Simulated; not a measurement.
A crystal relaxed with r2SCAN has space group Cm (No. 8) and a = 14.608 Å, b = 3.614 Å, c = 8.985 Å, β = 100.6°.

```
atom  site       x       y       z
  Xx    2a  0.1322  0.5000  0.4891
  Xx    2a  0.3633  0.0000  0.5131
  Xx    2a  0.0334  0.0000  0.8205
  Xx    2a  0.1956  0.5000  0.1367
  Lu    2a  0.3096  0.0000  0.8640
  Lu    2a  0.4704  0.5000  0.1799
   O    2a  0.1201  0.0000  0.2786
   O    2a  0.3362  0.5000  0.0221
   O    2a  0.2849  0.5000  0.3841
   O    2a  0.4615  0.0000  0.3185
   O    2a  0.0218  0.5000  0.6507
   O    2a  0.0096  0.5000  0.0099
   O    2a  0.1862  0.0000  0.9645
   O    2a  0.2061  0.0000  0.6400
   O    2a  0.3691  0.5000  0.7283
```

r2SCAN gives an indirect gap of 3.64 eV, from Γ–C (0.94 of the way from Γ) to Y₂; the least direct gap is 3.82 eV at Y₂. With HSE06 the valence top lies at Γ–C (0.94 of the way from Γ) and the conduction bottom at Y₂, 4.71 eV higher; the smallest vertical gap, at Y₂, is 4.94 eV. The PBE gap is indirect, 3.23 eV (Γ–C (0.94 of the way from Γ) to Y₂), below the direct gap of 3.41 eV at Y₂. Meshes: r2SCAN 8×8×4, HSE06 4×4×2, PBE 8×8×4. r2SCAN's ε∞ is 4.2, 4.4 and 4.3 along x, y and z.

Q: Which element is Xx?
A. La
B. Sc
C. Y

A: A. Xx is La: La₄Lu₂O₉ on the sites of the B-type structure (relaxed group Cm). La has 7 O at 2.36–2.68 Å; La has 7 O at 2.33–2.75 Å; La has 6 O at 2.35–2.55 Å; La has 7 O at 2.36–2.75 Å; Lu has 6 O at 2.16–2.43 Å; Lu has 6 O at 2.20–2.50 Å; O has 1 Lu at 2.20 Å and 4 La at 2.57–2.60 Å; O has 3 Lu at 2.20–2.29 Å and 1 La at 2.46 Å (further sites aren't listed).

The cell comes from a prototype generator: it can be a known phase or a hypothetical one. Spin polarisation is off.

Spin-orbit coupling is left out.

Where an edge lies off the special points, it is a point of the mesh or the k point where a search put PBE's edge or least direct gap, reused for the other functionals, whose own edges may lie a little apart.

The meshes of the hybrids are coarse, so their gaps aren't converged to the digits shown.

For a response run the program warns that the ground state's bands aren't all converged, so ε∞ carries an extra error.

Cost: 7 timed runs behind this (inputs of 15 atoms) took 9.4 s to 5.9 min of wall time each (median 68 s), on one NVIDIA H100 GPU, with 2 threads of AMD EPYC 7R13 (Zen 3). Among them: PBE band structure, 9.4 s; r2SCAN single point, 12 s; r2SCAN relaxation, 37 s; PBE relaxation, 68 s; HSE06 single point, 2.8 min. Each time covers all that its run computed. The hosts were shared, so the times are rough. The program was a development build.
